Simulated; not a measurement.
Method: DFT PBE, scalar-relativistic, plane waves, PAW. All cells share a 420 eV cutoff and Γ-centred k meshes spaced about 0.3 Å⁻¹ or finer (0.25 for metals, 2π included). No spin polarisation.

These relaxed cells of GaIr5 both derive from the fcc lattice, more or less distorted, and differ in how Ga and Ir are arranged on its sites.

Cell 1.

Space group Cmmm (No. 65). a = 3.885 Å, b = 11.707 Å, c = 3.840 Å, α = 90.00°, β = 90.00°, γ = 90.00°
```
atom  site  symmetry       x       y       z
  Ga    2a       mmm  0.0000  0.0000  0.0000
  Ir    4i       m2m  0.0000  0.3287  0.0000
  Ir    4j       m2m  0.5000  0.3334  0.5000
  Ir    2c       mmm  0.5000  0.0000  0.5000
```

Cell 2.

Space group P4/mmm (No. 123). a = 2.763 Å, b = 2.763 Å, c = 11.366 Å, α = 90.00°, β = 90.00°, γ = 90.00°
```json
{"atom": "Ga", "site": "1c", "symmetry": "4/mmm", "x": "0.5000", "y": "0.5000", "z": "0.0000"}
{"atom": "Ir", "site": "2h", "symmetry": "4mm", "x": "0.5000", "y": "0.5000", "z": "0.3316"}
{"atom": "Ir", "site": "2g", "symmetry": "4mm", "x": "0.0000", "y": "0.0000", "z": "0.1625"}
{"atom": "Ir", "site": "1b", "symmetry": "4/mmm", "x": "0.0000", "y": "0.0000", "z": "0.5000"}
```

Question: Which ordering is lower in energy, and by how much?

Answer: Cell 2 (P4/mmm) is lower; cell 1 (Cmmm) lies 13 meV/atom higher. Cell 2, 14.5 Å³/atom, no gap on its mesh: Ga has 8 Ir at 2.69 Å and 4 Ga at 2.76 Å; Ir on a site of symmetry 4mm is surrounded by 12 Ir at 2.74–2.76 Å; around Ir on a second site of symmetry 4mm lie 4 Ga at 2.69 Å and 8 Ir at 2.74–2.76 Å; Ir on a site of symmetry 4/mmm is surrounded by 12 Ir at 2.74–2.76 Å. Cell 1, 14.6 Å³/atom, no gap on its mesh: around Ga lie 12 Ir at 2.73–2.79 Å; Ir on a site of symmetry m2m is surrounded by 10 Ir at 2.68–2.78 Å and 2 Ga at 2.79 Å; Ir on a second site of symmetry m2m is surrounded by 10 Ir at 2.70–2.75 Å and 2 Ga at 2.74 Å; around Ir on a site of symmetry mmm lie 4 Ga at 2.73 Å and 8 Ir at 2.75–2.78 Å.

For metals, differences of a few meV/atom aren't resolved. Spin–orbit coupling, which can matter for Ir, is left out. Trial moments fell under 0.15 μB along the way in Cmmm; another start might hold them. With atoms moved at random, cell 1 and cell 2 came back. Other orderings may lie lower.

Wall times, where recorded: PBE single point (6 atoms), 14 s on one thread; PBE cell relaxation (2 runs, 6 atoms), 33 to 38 s each on one thread; PBE phonon run, 13 min on 3 threads. They ran on AMD EPYC 9R45 (Zen 5). Launch command of the longest: `dft run input.yaml --threads 3 --pin off --max-ram 7680MiB --backend cpu --events-out ev --progress --plain --runs-dir out`. This isn't a like-for-like benchmark. The hosts were shared, and the program was a development build.
